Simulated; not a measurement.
Relaxed sheet of GdN:

```
CELL_PARAMETERS angstrom
3.84576 0.00000 0.00000
-1.92288 3.33053 0.00000
0.00000 0.00000 28.00000
ATOMIC_POSITIONS crystal
Gd 0.33333 0.66667 0.50000
N 0.66667 0.33333 0.50000
```

Method: DFT PBE+D3(BJ), scalar-relativistic, plane waves, PAW. Plane waves to 420 eV, a k mesh through Γ of 12×12×1 on the computed 2-atom cell and Gaussian smearing (0.02 eV); collinear spin with starting moments 7.4 0.0 μB. No periodic images along c.

Atoms relax at each strain; gaps are the least on the k mesh and, where one was run, the band path; stress is positive in compression. Unstrained, the thickness is 0.000 Å; its gap was read on the k mesh alone and doesn't compare with the rows, so it is left out.

Task: How does it respond to biaxial strain?

Result: 
```
strain (%)  ΔE (meV/cell)  σxx (N/m)  σyy (N/m)                        gap
        -4          191.4       6.30       6.30  none (metal or semimetal)
        -2           46.0       3.01       3.01                    0.07 eV
        +2           40.6      -2.43      -2.43                    0.48 eV
        +4          153.9      -4.37      -4.37                    0.63 eV
        +7          433.6      -6.54      -6.54                    0.78 eV
```

The state reached may not be the lowest one. Spin-orbit coupling is left out, which matters for the bands of heavy elements. The smearing is narrow for a metal on this mesh. Without a Hubbard U the f levels lie too near the Fermi level, so gaps, band edges and the localisation of f electrons are unreliable. The sheet is a generated trial structure of the honeycomb type, which may not exist. Gaps are read on the k points sampled, so a band crossing between them can be missed. Semilocal functionals without U can misjudge the magnetic state of such a slab.

The stresses at ±2 % give slopes of 136 (xx) and 136 N/m (yy), which are C11 + C12 and C22 + C12 of the sheet. The energy agrees: (ΔE₊ + ΔE₋)/(ε²·A) with A = 12.81 Å² is 271 N/m, against their sum of 272 N/m. Compression by 2 % costs more than stretching (46 against 41 meV), the usual anharmonicity of bonds.

Wall times with 2 atoms in the input, where recorded: PBE+D3(BJ) relaxation (5 runs), 19 to 22 s each; PBE+D3(BJ) cell relaxation, 25 s. They ran on 4 threads of Arm Neoverse V1. Launch command: `dft run input.yaml --threads 4 --pin off --max-ram 10240MiB --backend cpu --events-out ev --progress --plain --runs-dir out`. The times give a sense of scale, and aren't a controlled comparison. The hosts were shared, and the program was a development build.
